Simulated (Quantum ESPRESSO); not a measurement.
TiSe:

```
CELL_PARAMETERS angstrom
4.38403 0.00000 0.00000
-2.19202 3.79668 0.00000
0.00000 0.00000 7.18003
ATOMIC_POSITIONS crystal
Ti 0.66667 0.33333 0.00000
Ti 0.33333 0.66667 0.50000
Se 0.66667 0.33333 0.62520
Se 0.33333 0.66667 0.12520
```

The cell comes from a database or a generator and needn't be the stable form of this composition.

Base run:

```yaml
Program: Quantum ESPRESSO 7.5
Functional: PBEsol
Potentials_or_basis: SPMS 1.0 PBE
Cutoff: 952 eV
Density_cutoff: 3810 eV
k_mesh: 5 × 5 × 3
Occupations: gaussian, width 0.05 eV
Spin: collinear spin, antiferromagnetic start
Starting_moments: "[2.0, -2.0, 0.0, 0.0] μB"
Hubbard_terms: Ti d U = 6 eV
```

Its results: band gap on the k mesh 2.45 eV, indirect (least direct gap 2.77 eV); pressure 0.4 GPa; net moment 0.00 μB per cell; site moments Ti +1.64, -1.64; Se +0.02, -0.02 μB; largest force 0.073 eV/Å.

The run is repeated on the same cell with these changes: functional from PBEsol to RPBE. What comes out?

Band gap on the k mesh 2.87 eV, indirect (least direct gap 3.13 eV); pressure 4.4 GPa; net moment 0.00 μB per cell; site moments Ti +1.66, -1.66; Se +0.02, -0.02 μB; largest force 0.068 eV/Å.

RPBE binds less tightly than PBEsol, so the same cell stands under more pressure.

Caveats: the potentials were made for another functional, which shifts forces and pressure; an odd mesh through Γ misses points on the zone boundary, where band edges often lie.

Wall times with 4 atoms in the input: RPBE+U single point, 3 min; PBEsol+U single point, 3.1 min. They ran on 2 MPI ranks of Arm Neoverse N1. Launch command: `OMP_NUM_THREADS=1 mpirun -n 2 pw.x -nk 2 -in pw.in > pw.out`. The times give a sense of scale, and aren't a controlled comparison. The hosts were shared with other jobs, which can slow a run.
